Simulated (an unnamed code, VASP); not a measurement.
**One calculation of B3As2, two programs**

File INCAR:

```
SYSTEM = B3As2
PREC = Accurate ; ENCUT = 600
EDIFF = 1E-6 ; ISMEAR = 0
SIGMA = 0.1 ; LREAL = .False.
LASPH = .True. ; NELM = 100
ALGO = Normal ; ISIF = 3
LWAVE = .False. ; LCHARG = .False.
GGA = PE ; IBRION = 2
NSW = 90 ; EDIFFG = -0.04
```

File KPOINTS:

```
regular mesh
0
Gamma
  6 6 4
  0 0 0
```

The input POSCAR:

```
B3As2
1.0
    4.1057261500      0.0000000000      0.0000000000
   -2.0528630800      3.5556631500      0.0000000000
    0.0000000000      0.0000000000      5.0416950800
B As
3 2
Direct
    0.0000000000      0.0000000000      0.0000000000
    0.3333333300      0.6666666700      0.6449289300
    0.6666666700      0.3333333300      0.3550710700
    0.3333333300      0.6666666700      0.1568725000
    0.6666666700      0.3333333300      0.8431275000
```

Input for the unnamed code:

```yaml
crystal:
  lattice:
    - [4.10572615, 0.0, 0.0]
    - [-2.05286308, 3.55566315, 0.0]
    - [0.0, 0.0, 5.04169508]
  atoms:
    - { symbol: B, position: [0.0, 0.0, 0.0] }
    - { symbol: B, position: [0.33333333, 0.66666667, 0.64492893] }
    - { symbol: B, position: [0.66666667, 0.33333333, 0.35507107] }
    - { symbol: As, position: [0.33333333, 0.66666667, 0.1568725] }
    - { symbol: As, position: [0.66666667, 0.33333333, 0.8431275] }
basis:
  ecutwfc: 420
kpoints:
  mp_grid: { grid: [6, 6, 4] }
hamiltonian:
  xc: pbe
scf:
  occupations: { method: gaussian, width: 0.1 }
  lower_state_search: "off"
output:
  forces: true
  stress: true
  eigenvalues: true
relax:
  adjacent_minimum: "off"
  f_tol: 0.04
  max_steps: 70
  cell: { stress_tol: 0.4 }
```

Change from the starting cell: species swapped into the Al3Pd2 type (P-3m1, No. 164).

Alike in both runs: task relaxation of cell and atoms; functional PBE; k mesh 6 × 6 × 4; occupations gaussian, width 0.1 eV; no spin polarisation.

|  | VASP | unnamed code |
| --- | --- | --- |
| version | VASP 6.6.1 | unnamed code |
| potentials or method | VASP PAW PBE potentials, release 64 (B, As) | scalar-relativistic, plane waves, PAW |
| plane-wave cutoff (eV) | 600 | 420 |
| valence electrons in the cell | 19 | 39 |

VASP gave:

```
gap on the k mesh at the Fermi level, each at its own relaxed structure (eV) : none
relaxed volume (Å³/atom)                                                     : 11.95
relaxed cell length with the largest relative difference (Å)                 : 6.850
energy change over the relaxation (meV/atom)                                 : -1195
```

Task: Estimate the unnamed code's values.

Result: gap on the k mesh at the Fermi level, each at its own relaxed structure (eV): none; relaxed volume (Å³/atom): 11.94; relaxed cell length with the largest relative difference (Å): 6.834; energy change over the relaxation (meV/atom): -1200.

A gap of «none» marks a metal or a gap that the smearing closes. The two sets of potentials don't hold the same shells in valence.

Caveats: the volume moved by over 15 % (VASP).

How long it took:

|  | unnamed code | VASP |
| --- | --- | --- |
| wall time | 125 s | not given |
| run on | 1 thread | 1 core |
| processor | Intel Xeon at 2.5 GHz (Skylake/Cascade Lake) | Intel Xeon 6975P-C (Granite Rapids) |
| launch command | `dft run input.yaml --threads 1 --pin off --max-ram 2560MiB --backend cpu --events-out ev --progress --plain --runs-dir out` | `mpirun -np 1 vasp_std > vasp.out` |

Each run was timed once on a shared host, so it is rough. The unnamed code's time covers its whole relaxation, of 20 steps. The unnamed code was a development build. These times show the scale of the cost.
